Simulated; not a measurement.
All numbers below come from DFT PBE, scalar-relativistic, plane waves, PAW. Cutoff 420 eV, Γ-centred meshes of about 0.25 Å⁻¹ or finer for metals and 0.3 Å⁻¹ for insulators (2π included), Gaussian smearing. No spin polarisation.

These are static total energies at zero pressure.

Two relaxed structures of Sb₅S₂:

A.

```yaml
crystal:
  lattice:
    - [3.54044, 2.04407, 4.57958]
    - [-3.54044, 2.04407, 4.57958]
    - [0.00000, -4.08815, 4.57958]
  atoms:
    - { symbol: Sb, position: [0.50000, 0.50000, 0.00000] }
    - { symbol: Sb, position: [0.00000, 0.50000, 0.50000] }
    - { symbol: Sb, position: [0.50000, 0.00000, 0.50000] }
    - { symbol: Sb, position: [0.00000, 0.00000, 0.00000] }
    - { symbol: Sb, position: [0.50000, 0.50000, 0.50000] }
    - { symbol: S, position: [0.79860, 0.79860, 0.79860] }
    - { symbol: S, position: [0.20140, 0.20140, 0.20140] }
```

B.

```yaml
crystal:
  lattice:
    - [2.04536, 1.18089, 14.23747]
    - [-2.04536, 1.18089, 14.23747]
    - [0.00000, -2.36178, 14.23747]
  atoms:
    - { symbol: Sb, position: [0.42952, 0.42952, 0.42952] }
    - { symbol: Sb, position: [0.71165, 0.71165, 0.71165] }
    - { symbol: Sb, position: [0.57048, 0.57048, 0.57048] }
    - { symbol: Sb, position: [0.28835, 0.28835, 0.28835] }
    - { symbol: Sb, position: [0.00000, 0.00000, 0.00000] }
    - { symbol: S, position: [0.12706, 0.12706, 0.12706] }
    - { symbol: S, position: [0.87294, 0.87294, 0.87294] }
```

Task: Which is lower in energy, and by how much?

Result: B is lower, by 27 meV/atom. A has space group R-3m (No. 166), 28.4 Å³/atom and no gap on its mesh; B has space group R-3m (No. 166), 29.5 Å³/atom and no gap. Counting Sb atoms around S (those within 1.25 times the shortest such distance or 1.15 times the sum of covalent radii), A has S 4 and B has S 3. B holds Sb–Sb nets (shortest 3.04 Å); in A the shortest Sb–Sb distance is 3.07 Å, near bonding range too. Even the lower one lies +0.07 eV/atom against the reference forms of the elements (uncorrected), so neither is stable at this level. Both come from trial cells of a structure search, whose lowest cell (R-3m, 28.0 Å³/atom) lies 122 meV/atom below the lower of the two.

For metals, differences of a few meV/atom aren't resolved. No dispersion correction is applied, so the spacing and binding between layers, chains or molecules are poorly described (R-3m at 29.5 Å³/atom), and this can change margins and order among such cells. These runs have no spin–orbit coupling, which can matter for Sb. In R-3m at 28.4 Å³/atom, R-3m at 29.5 Å³/atom an odd number of electrons in the primitive cell allows no gap without spin; a larger cell or a magnetic state could open one. Cells relaxed within their symmetry can be saddle points. Some structure types and database cells were kept out of the candidates from the start, so a known form may be missing.

Time and hardware: 3 of the runs behind this (PBE cell relaxation; inputs of 7 atoms) took 96 s to 10 min of wall time each, on one thread of Arm Neoverse V1. Launch command: `dft run input.yaml --threads 1 --pin off --max-ram 2560MiB --backend cpu --events-out ev --progress --plain --runs-dir out`. The hosts were shared with other jobs. The program was a development build.
